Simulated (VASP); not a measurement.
Write the native input for VASP 6.6.1 that does the following.

| Quantity | Value |
| --- | --- |
| Task | single point |
| Functional | LDA |
| Potentials or basis | VASP PAW LDA potentials, release 64 (Ce, O) |
| Cutoff | 520 eV |
| k mesh | 9 × 9 × 9 |
| Occupations | gaussian, width 0.05 eV |
| Spin | collinear spin, ferromagnetic start |
| Starting moments | [1.0, 0.0] μB |
| Fixed moment | 2 μB |
| Hubbard terms | Ce f U = 5 eV |
| Further INCAR settings | ALGO = Normal; EDIFF = 1e-06; NBANDS = 20 |

The structure of CeO lies in POSCAR:

```
CeO
1.0
    1.2318552300      0.7112119500      3.9303922000
   -1.2318552300      0.7112119500      3.9303922000
    0.0000000000     -1.4224239000      3.9303922000
Ce O
1 1
Direct
    0.5000000000      0.5000000000      0.5000000000
    0.0000000000      0.0000000000      0.0000000000
```

The cell comes from a database or a generator and needn't be the stable form of this composition.

The input as run:

INCAR

```
SYSTEM = CeO
ALGO = Normal
EDIFF = 1E-6
ENCUT = 520
GGA = CA
ISIF = 2
ISMEAR = 0
ISPIN = 2
LASPH = .True.
LCHARG = .True.
LDAU = .True.
LDAUJ = 0 0
LDAUL = 3 -1
LDAUPRINT = 1
LDAUTYPE = 2
LDAUU = 5 0
LELF = .True.
LMAXMIX = 6
LORBIT = 11
LREAL = .False.
LVHAR = .True.
LWAVE = .False.
MAGMOM = 1 0
NBANDS = 20
NELM = 120
NUPDOWN = 2
PREC = Accurate
SIGMA = 0.05
```

KPOINTS

```
k-points
0
Gamma
  9 9 9
  0 0 0
```

Potentials or basis: VASP PAW LDA potentials, release 64 (Ce, O).

Run with:

```console
$ cat potpaw_LDA.64/Ce/POTCAR potpaw_LDA.64/O/POTCAR > POTCAR
$ mpirun -np 1 vasp_std > vasp.out
```

Results of the run:

- Pressure: 161.1 GPa
- Net moment: 2.00 μB per cell
- Site moments: Ce +1.96; O +0.18 μB
- Valence electrons inside the program's atomic spheres: Ce 11.61; O 5.00

Caveat: the magnetic or orbital state may not be the lowest; the pressure on the cell as given is tens of GPa; the total moment is fixed, so each spin has its own Fermi level.

It took 3 min on 1 thread of Intel(R) Xeon(R) Platinum 8488C (Sapphire Rapids), with other jobs on the host, peak memory 0.22 GiB.
